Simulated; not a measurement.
Theory: DFT PBE, scalar-relativistic, plane waves, PAW. All cells share a 420 eV cutoff and Γ-centred k meshes spaced at most about 0.3 Å⁻¹ (about 0.25 or finer for metals, 2π included). No spin polarisation.

These are static total energies at zero pressure.

Problem. Order these relaxed structures of Na4AlO by energy, lowest first, with the energy over the lowest of them.
A.

Space group P2/m (No. 10). a = 5.757 Å, b = 3.372 Å, c = 7.447 Å, α = 90.00°, β = 95.71°, γ = 90.00°
| atom | site | symmetry | x | y | z |
| --- | --- | --- | --- | --- | --- |
| Na | 2m | m | 0.7392 | 0.0000 | 0.5994 |
| Na | 2n | m | 0.6273 | 0.5000 | 0.2178 |
| Al | 1a | 2/m | 0.0000 | 0.0000 | 0.0000 |
| O | 1h | 2/m | 0.5000 | 0.5000 | 0.5000 |

B.

Space group P-3m1 (No. 164). a = 3.577 Å, b = 3.577 Å, c = 13.661 Å, α = 90.00°, β = 90.00°, γ = 120.00°
| atom | site | symmetry | x | y | z |
| --- | --- | --- | --- | --- | --- |
| Na | 2d | 3m. | 0.6667 | 0.3333 | 0.9299 |
| Na | 2d | 3m. | 0.3333 | 0.6667 | 0.6807 |
| Al | 1b | -3m. | 0.0000 | 0.0000 | 0.5000 |
| O | 1a | -3m. | 0.0000 | 0.0000 | 0.0000 |

Solution. A (0 meV/atom), B (50 meV/atom). Counting Al or Na atoms around O (for each partner element, those within 1.25 times its shortest distance or 1.15 times the sum of covalent radii, where it is the nearest in units of that sum or under 1.3): A has O 6; B has O 6. Both come from invented guesses. The lowest form computed isn't among them: it has space group Immm (No. 71), 25.7 Å³/atom and lies 148 meV/atom below the best shown.

Cells relaxed within their symmetry can be saddle points. Some structure types and database cells were kept out of the candidates from the start, so a known form may be missing.
